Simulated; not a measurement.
A relaxation computed with an electronic-structure code, from input to last step.

```yaml
crystal:
  lattice:
    - [5.7758847887, 0.0, 0.0]
    - [-2.8879423944, 5.0020629564, 0.0]
    - [0.0, 0.0, 3.377865904]
  atoms:
    - { symbol: Al, position: [0.256005, 0.0, 0.0] }
    - { symbol: Al, position: [0.743995, 0.743995, 0.0] }
    - { symbol: Al, position: [0.0, 0.256005, 0.0] }
    - { symbol: Al, position: [0.589005, 0.0, 0.5] }
    - { symbol: Al, position: [0.410995, 0.410995, 0.5] }
    - { symbol: Al, position: [0.0, 0.589005, 0.5] }
    - { symbol: C, position: [0.3333333333, 0.6666666667, 0.0] }
    - { symbol: C, position: [0.6666666667, 0.3333333333, 0.0] }
    - { symbol: C, position: [0.0, 0.0, 0.5] }
basis:
  ecutwfc: 420
kpoints:
  mp_grid: { grid: [3, 3, 6] }
hamiltonian:
  xc: pbe
scf:
  occupations: { method: gaussian, width: 0.1 }
  lower_state_search: "off"
output:
  forces: true
  stress: true
  eigenvalues: true
relax:
  adjacent_minimum: "off"
  f_tol: 0.04
  max_steps: 70
  cell: { stress_tol: 0.4 }
```

```bash
dft run input.yaml --threads 1 --pin off --max-ram 2560MiB --backend cpu --events-out ev --progress --plain --runs-dir out
```

Method: DFT PBE, scalar-relativistic, plane waves, PAW.

Of 15 frames 10 are shown, positions in Å and forces in eV/Å; the SCF threshold varies from step to step. Steps run on the plane waves of an earlier cell, with a Pulay correction in the pressure. The basis is chosen afresh for the last frame, the zero of the energies, and at times for earlier ones too; energy and pressure step there, also at an unchanged geometry. Here that happened at step 12 (-25 meV/atom, 1.4 GPa); the frames before carry an error of that size.

```xyz
9
Lattice="5.7759 0.0000 0.0000 -2.8879 5.0021 0.0000 0.0000 0.0000 3.3779" Properties=species:S:1:pos:R:3:forces:R:3 pbc="T T T" step=1 free_energy_over_end_meV_per_atom=170.16 pressure_GPa=10.24
Al    1.4787    0.0000    0.0000    0.8827    0.0000    0.0000
Al    2.1486    3.7215    0.0000   -0.4413   -0.7644    0.0000
Al   -0.7393    1.2806    0.0000   -0.4413    0.7644    0.0000
Al    3.4020    0.0000    1.6889    0.3152    0.0000    0.0000
Al    1.1869    2.0558    1.6889   -0.1576   -0.2730    0.0000
Al   -1.7010    2.9462    1.6889   -0.1576    0.2730    0.0000
C     0.0000    3.3347    0.0000    0.0000    0.0000    0.0000
C     2.8879    1.6674    0.0000    0.0000    0.0000    0.0000
C     0.0000    0.0000    1.6889    0.0000    0.0000    0.0000
9
Lattice="5.9447 0.0000 0.0000 -2.9724 5.1483 0.0000 0.0000 0.0000 3.4105" Properties=species:S:1:pos:R:3:forces:R:3 pbc="T T T" step=3 free_energy_over_end_meV_per_atom=134.58 pressure_GPa=0.71
Al    1.5733    0.0000    0.0000    0.1361    0.0000    0.0000
Al    2.1857    3.7858    0.0000   -0.0680   -0.1179    0.0000
Al   -0.7866    1.3625    0.0000   -0.0680    0.1179    0.0000
Al    3.5535    0.0000    1.7052    0.0669    0.0000    0.0000
Al    1.1956    2.0708    1.7052   -0.0334   -0.0579    0.0000
Al   -1.7768    3.0774    1.7052   -0.0334    0.0579    0.0000
C     0.0000    3.4322    0.0000    0.0000    0.0000    0.0000
C     2.9724    1.7161    0.0000    0.0000    0.0000    0.0000
C     0.0000    0.0000    1.7052    0.0000    0.0000    0.0000
9
Lattice="5.9280 0.0000 0.0000 -2.9640 5.1338 0.0000 0.0000 0.0000 3.4819" Properties=species:S:1:pos:R:3:forces:R:3 pbc="T T T" step=4 free_energy_over_end_meV_per_atom=130.42 pressure_GPa=-0.55
Al    1.5931    0.0000    0.0000    0.1006    0.0000    0.0000
Al    2.1675    3.7541    0.0000   -0.0503   -0.0871    0.0000
Al   -0.7966    1.3797    0.0000   -0.0503    0.0871    0.0000
Al    3.5629    0.0000    1.7409    0.1081    0.0000    0.0000
Al    1.1825    2.0482    1.7409   -0.0541   -0.0936    0.0000
Al   -1.7815    3.0856    1.7409   -0.0541    0.0936    0.0000
C     0.0000    3.4225    0.0000    0.0000    0.0000    0.0000
C     2.9640    1.7113    0.0000    0.0000    0.0000    0.0000
C     0.0000    0.0000    1.7409    0.0000    0.0000    0.0000
9
Lattice="5.7458 0.0000 0.0000 -2.8729 4.9760 0.0000 0.0000 0.0000 3.8119" Properties=species:S:1:pos:R:3:forces:R:3 pbc="T T T" step=6 free_energy_over_end_meV_per_atom=102.82 pressure_GPa=2.08
Al    1.6428    0.0000    0.0000   -0.2323    0.0000    0.0000
Al    2.0515    3.5533    0.0000    0.1162    0.2012    0.0000
Al   -0.8214    1.4227    0.0000    0.1162   -0.2012    0.0000
Al    3.5490    0.0000    1.9060    0.0914    0.0000    0.0000
Al    1.0984    1.9024    1.9060   -0.0457   -0.0791    0.0000
Al   -1.7745    3.0735    1.9060   -0.0457    0.0791    0.0000
C     0.0000    3.3173    0.0000    0.0000    0.0000    0.0000
C     2.8729    1.6587    0.0000    0.0000    0.0000    0.0000
C     0.0000    0.0000    1.9060    0.0000    0.0000    0.0000
9
Lattice="5.6788 0.0000 0.0000 -2.8394 4.9180 0.0000 0.0000 0.0000 3.9764" Properties=species:S:1:pos:R:3:forces:R:3 pbc="T T T" step=7 free_energy_over_end_meV_per_atom=69.46 pressure_GPa=1.78
Al    1.6452    0.0000    0.0000   -0.2457    0.0000    0.0000
Al    2.0168    3.4932    0.0000    0.1229    0.2128    0.0000
Al   -0.8226    1.4248    0.0000    0.1229   -0.2128    0.0000
Al    3.5372    0.0000    1.9882   -0.0842    0.0000    0.0000
Al    1.0708    1.8547    1.9882    0.0421    0.0729    0.0000
Al   -1.7686    3.0633    1.9882    0.0421   -0.0729    0.0000
C     0.0000    3.2787    0.0000    0.0000    0.0000    0.0000
C     2.8394    1.6393    0.0000    0.0000    0.0000    0.0000
C     0.0000    0.0000    1.9882    0.0000    0.0000    0.0000
9
Lattice="5.5762 0.0000 0.0000 -2.7881 4.8291 0.0000 0.0000 0.0000 4.3097" Properties=species:S:1:pos:R:3:forces:R:3 pbc="T T T" step=9 free_energy_over_end_meV_per_atom=33.17 pressure_GPa=-0.81
Al    1.6153    0.0000    0.0000    0.0558    0.0000    0.0000
Al    1.9804    3.4302    0.0000   -0.0279   -0.0483    0.0000
Al   -0.8077    1.3989    0.0000   -0.0279    0.0483    0.0000
Al    3.4601    0.0000    2.1548    0.0597    0.0000    0.0000
Al    1.0581    1.8326    2.1548   -0.0298   -0.0517    0.0000
Al   -1.7300    2.9965    2.1548   -0.0298    0.0517    0.0000
C     0.0000    3.2194    0.0000    0.0000    0.0000    0.0000
C     2.7881    1.6097    0.0000    0.0000    0.0000    0.0000
C     0.0000    0.0000    2.1548    0.0000    0.0000    0.0000
9
Lattice="5.5472 0.0000 0.0000 -2.7736 4.8041 0.0000 0.0000 0.0000 4.3634" Properties=species:S:1:pos:R:3:forces:R:3 pbc="T T T" step=10 free_energy_over_end_meV_per_atom=32.31 pressure_GPa=-0.26
Al    1.6130    0.0000    0.0000   -0.0012    0.0000    0.0000
Al    1.9671    3.4071    0.0000    0.0006    0.0010    0.0000
Al   -0.8065    1.3969    0.0000    0.0006   -0.0010    0.0000
Al    3.4479    0.0000    2.1817    0.0280    0.0000    0.0000
Al    1.0497    1.8181    2.1817   -0.0140   -0.0243    0.0000
Al   -1.7239    2.9860    2.1817   -0.0140    0.0243    0.0000
C     0.0000    3.2027    0.0000    0.0000    0.0000    0.0000
C     2.7736    1.6014    0.0000    0.0000    0.0000    0.0000
C     0.0000    0.0000    2.1817    0.0000    0.0000    0.0000
9
Lattice="5.5477 0.0000 0.0000 -2.7739 4.8045 0.0000 0.0000 0.0000 4.3478" Properties=species:S:1:pos:R:3:forces:R:3 pbc="T T T" step=12 free_energy_over_end_meV_per_atom=6.91 pressure_GPa=1.45
Al    1.6123    0.0000    0.0000    0.0267    0.0000    0.0000
Al    1.9677    3.4082    0.0000   -0.0133   -0.0231    0.0000
Al   -0.8061    1.3963    0.0000   -0.0133    0.0231    0.0000
Al    3.4522    0.0000    2.1739   -0.0221    0.0000    0.0000
Al    1.0477    1.8147    2.1739    0.0111    0.0192    0.0000
Al   -1.7261    2.9897    2.1739    0.0111   -0.0192    0.0000
C     0.0000    3.2030    0.0000    0.0000    0.0000    0.0000
C     2.7739    1.6015    0.0000    0.0000    0.0000    0.0000
C     0.0000    0.0000    2.1739    0.0000    0.0000    0.0000
9
Lattice="5.5295 0.0000 0.0000 -2.7647 4.7886 0.0000 0.0000 0.0000 4.4810" Properties=species:S:1:pos:R:3:forces:R:3 pbc="T T T" step=13 free_energy_over_end_meV_per_atom=1.44 pressure_GPa=0.52
Al    1.6181    0.0000    0.0000   -0.0918    0.0000    0.0000
Al    1.9557    3.3873    0.0000    0.0459    0.0795    0.0000
Al   -0.8091    1.4013    0.0000    0.0459   -0.0795    0.0000
Al    3.4465    0.0000    2.2405    0.0548    0.0000    0.0000
Al    1.0415    1.8039    2.2405   -0.0274   -0.0475    0.0000
Al   -1.7233    2.9848    2.2405   -0.0274    0.0475    0.0000
C     0.0000    3.1924    0.0000    0.0000    0.0000    0.0000
C     2.7647    1.5962    0.0000    0.0000    0.0000    0.0000
C     0.0000    0.0000    2.2405    0.0000    0.0000    0.0000
9
Lattice="5.5195 0.0000 0.0000 -2.7597 4.7800 0.0000 0.0000 0.0000 4.5624" Properties=species:S:1:pos:R:3:forces:R:3 pbc="T T T" step=15 free_energy_over_end_meV_per_atom=0.00 pressure_GPa=-0.09
Al    1.6132    0.0000    0.0000   -0.0352    0.0000    0.0000
Al    1.9531    3.3830    0.0000    0.0176    0.0305    0.0000
Al   -0.8066    1.3970    0.0000    0.0176   -0.0305    0.0000
Al    3.4519    0.0000    2.2812    0.0043    0.0000    0.0000
Al    1.0338    1.7905    2.2812   -0.0021   -0.0037    0.0000
Al   -1.7260    2.9895    2.2812   -0.0021    0.0037    0.0000
C     0.0000    3.1867    0.0000    0.0000    0.0000    0.0000
C     2.7597    1.5933    0.0000    0.0000    0.0000    0.0000
C     0.0000    0.0000    2.2812    0.0000    0.0000    0.0000
```

The start puts this composition into another compound's structure type, which needn't suit it. At the end the space group is P-62m (tolerance 0.05 Å).

The run took 93 s on 1 thread of Arm Neoverse N1, on a shared host, peak memory 0.32 GiB.

The k mesh is coarse.